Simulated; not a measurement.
Relaxing LiBeB

Theory: DFT PBEsol, scalar-relativistic, plane waves, PAW. Cutoff 420 eV, Γ-centred k mesh, Gaussian smearing, no spin polarisation in the final step.

The start puts LiBeB on the sites of a reported KZnP cell (P6_3/mmc, No. 194), with Be in place of K, Li in place of Zn, B in place of P, at a guessed volume.

```yaml
crystal:
  lattice:
    - [3.11212, 0.00000, 0.00000]
    - [-1.55606, 2.69517, 0.00000]
    - [0.00000, 0.00000, 7.71562]
  atoms:
    - { symbol: Li, position: [0.33333, 0.66667, 0.75000] }
    - { symbol: Li, position: [0.66667, 0.33333, 0.25000] }
    - { symbol: Be, position: [0.00000, 0.00000, 0.00000] }
    - { symbol: Be, position: [0.00000, 0.00000, 0.50000] }
    - { symbol: B, position: [0.33333, 0.66667, 0.25000] }
    - { symbol: B, position: [0.66667, 0.33333, 0.75000] }
```

Cell and atoms relax at zero pressure; the relaxation can't lower the symmetry of the start.

The zero of energy is the elements' standard structures at the same level; no fitted shifts are applied.

What does it relax into?

It keeps P6_3/mmc (No. 194), but not the shape of the type it started on. Conventional cell: a = 3.542 Å, c = 4.384 Å. Li has 3 B at 2.04 Å, 2 B at 2.19 Å and 6 Be at 2.32 Å; Be has 2 Be at 2.19 Å, 6 B at 2.32 Å and 6 Li at 2.32 Å; around B lie 3 Li at 2.04 Å, 2 Li at 2.19 Å and 6 Be at 2.32 Å.

```
Li Be B
1.0
     3.54152    0.00000    0.00000
    -1.77076    3.06705    0.00000
     0.00000    0.00000    4.38372
Li Be B
2 2 2
Direct
  0.33333 0.66667 0.75000
  0.66667 0.33333 0.25000
  0.00000 0.00000 0.00000
  0.00000 0.00000 0.50000
  0.33333 0.66667 0.25000
  0.66667 0.33333 0.75000
```

What are its volume, energy, density and gap?

The volume per atom is 7.94 Å³ and the density is 1.87 g/cm³. The energy over the elements is 0.50 eV/atom and the gap on the 12×12×8 mesh is 0 eV (a metal).

The final run used a 12×12×8 mesh on its 6-atom cell and 0.10 eV smearing. The k mesh leaves about 4 meV/atom of noise in metals. Symmetry constrained the relaxation, so the result can be a saddle point.

Cost: 3 runs of about 1.4 core-minutes in all, on Arm Neoverse V1 (shared hosts).